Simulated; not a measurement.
# Energy ranking of HfHF3 structures

Theory: DFT PBE, scalar-relativistic, plane waves, PAW. Settings: cutoff 420 eV, Γ-centred meshes spaced at most about 0.3 Å⁻¹, and about 0.25 Å⁻¹ or finer for metals (2π included), Gaussian smearing. No spin polarisation.

Energies over the elements count from the elements' standard structures at the same level (F₂, H₂ as molecules), with no fitted energy shifts.

Temperature and zero-point effects are left out. The comparison covers the computed candidates alone. These runs have no spin–orbit coupling, which can matter for Hf. H stands nearly free of neighbours here, and without spin polarisation the energy of such atoms comes out too high. With hydrogen, zero-point motion can shift formation energies by some tens of meV/atom.

Invented guesses were relaxed alike, and ends that match in structure were merged. ΔE counts from the first row. Coordination counts F or H atoms around Hf (for each partner element, those within 1.25 times its shortest distance or 1.15 times the sum of covalent radii, where it is the nearest in units of that sum or under 1.3). The ends were matched against large subsets of the Crystallography Open Database and the Materials Project, so a missing match doesn't prove that a structure is unreported.

```json
{"#": "1", "reached from": "CsHgCl3 type (Pm-3m)", "type and space group": "cubic perovskite, Pm-3m (No. 221)", "atoms": "5", "Å³/atom": "13.8", "coordination": "Hf 6", "ΔE (meV/atom)": "0", "gap on mesh (eV)": "0.00", "in databases": "no match"}
{"#": "2", "reached from": "SrZrO3 type (P4mm)", "type and space group": "P4mm (No. 99)", "atoms": "5", "Å³/atom": "11.7", "coordination": "Hf 4", "ΔE (meV/atom)": "210", "gap on mesh (eV)": "0.00", "in databases": "no match"}
{"#": "3", "reached from": "KCrF3 type (P4/mmm)", "type and space group": "P4/mmm (No. 123)", "atoms": "5", "Å³/atom": "9.3", "coordination": "Hf 12", "ΔE (meV/atom)": "1034", "gap on mesh (eV)": "0.00", "in databases": "no match"}
{"#": "4", "reached from": "Mn3SnH type (Pm-3m)", "type and space group": "cubic perovskite, Pm-3m (No. 221)", "atoms": "5", "Å³/atom": "9.2", "coordination": "Hf 12", "ΔE (meV/atom)": "1053", "gap on mesh (eV)": "0.00", "in databases": "no match"}
```

The lowest: Space group Pm-3m (No. 221), cubic, a = 4.099 Å. Around Hf lie 6 F at 2.05 Å; H is surrounded by 12 F at 2.90 Å (long against covalent radii, as for large ions); F is surrounded by 2 Hf at 2.05 Å, 4 H at 2.90 Å and 8 F at 2.90 Å. Its energy over the elements is −2.28 eV/atom. It lies below the elements, which doesn't yet make it stable against other compounds or structures. An observed structure of this formula, if there is one, may be missing.

```cif
data_structure
_symmetry_space_group_name_H-M 'Pm-3m'
_symmetry_Int_Tables_number 221
_cell_length_a 4.0990
_cell_length_b 4.0990
_cell_length_c 4.0990
_cell_angle_alpha 90.000
_cell_angle_beta 90.000
_cell_angle_gamma 90.000
_cell_volume 68.87
loop_
_atom_site_label
_atom_site_type_symbol
_atom_site_symmetry_multiplicity
_atom_site_Wyckoff_symbol
_atom_site_fract_x
_atom_site_fract_y
_atom_site_fract_z
_atom_site_occupancy
Hf1 Hf 1 b 0.50000 0.50000 0.50000 1
H1 H 1 a 0.00000 0.00000 0.00000 1
F1 F 3 c 0.00000 0.50000 0.50000 1
```

The second: Space group P4mm (No. 99), tetragonal, a = 4.297 Å, c = 3.164 Å. Around Hf lie 4 F at 2.15 Å, 4 H at 3.13 Å and 2 Hf at 3.16 Å; H has 1 F at 0.94 Å and 5 F at 2.23–2.26 Å; around F on a site of symmetry 4mm lies 1 H at 0.94 Å; F on a site of symmetry 2mm has 2 Hf at 2.15 Å and 2 H at 2.26 Å. Counting F or H atoms around Hf, the first has Hf 6 and the second has Hf 4. Cells relaxed within their symmetry can be saddle points.

```
CELL_PARAMETERS angstrom
4.29676 0.00000 0.00000
0.00000 4.29676 0.00000
0.00000 0.00000 3.16352
ATOMIC_POSITIONS crystal
Hf 0.50000 0.50000 0.82952
H 0.00000 0.00000 0.06720
F 0.00000 0.00000 0.36376
F 0.50000 0.00000 0.84176
F 0.00000 0.50000 0.84176
```

Some types were kept out of the candidates beforehand, so the set may lack a known form.
